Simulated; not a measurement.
SnS:

```
Sn S
1.0
     3.66318    0.00000    0.00000
     0.00000    3.66318    0.00000
     0.00000    0.00000    3.66318
Sn S
1 1
Direct
  0.00000 0.00000 0.00000
  0.50000 0.50000 0.50000
```

The cell was built by a generator and needn't be a form met in nature.

- Program: an electronic-structure code
- Task: relaxation of cell and atoms
- Functional: PBEsol0
- Potentials or basis: built-in PAW
- Cutoff: 420 eV (not typed: the program's choice for these potentials)
- k mesh: 4 × 4 × 4
- Occupations: fermi-dirac, width 0.05 eV
- Spin: no spin polarisation

At the start: volume 24.58 Å³/atom.

Q: Where does the relaxation end?

A: It ends after 5 steps and the volume is 21.25 Å³/atom (-13.6 %); space group Pm-3m (No. 221, to 0.05 Å).

Step by step:
```
step  energy change (eV)  largest force (eV/Å)  volume (Å³)
   1              0.0000                0.0000        49.16
   2             -0.1939                0.0000        42.31
   3             -0.1940                0.0000        42.54
   4             -0.1940                0.0000        42.49
   5             -0.1926                0.0000        42.49
```

Final structure:
```
Sn S
1.0
     3.48953    0.00000    0.00000
     0.00000    3.48953    0.00000
     0.00000    0.00000    3.48953
Sn S
1 1
Direct
  0.00000 0.00000 0.00000
  0.50000 0.50000 0.50000
```

Caveat: the k mesh is coarse (spacing up to 0.43 Å⁻¹), so the values aren't converged, least of all with exact exchange; the plane-wave basis is chosen anew once the cell has moved, so the energies of steps on either side of that aren't comparable; the PAW data sets come from PBE, with cores solved anew for the run's functional, which leaves a small shift of forces and pressure.

Cost: a run of the PBEsol0 cell relaxation behind this (2 atoms in its input) took 25 s on 2 threads of AMD EPYC 9R45 (Zen 5), with a peak memory of 0.8 GiB. Launch command: `dft run input.yaml --threads 2 --pin off --max-ram 5632MiB --backend cpu --events-out ev --progress --plain --runs-dir out`. The host was shared with other jobs. The program was a development build.
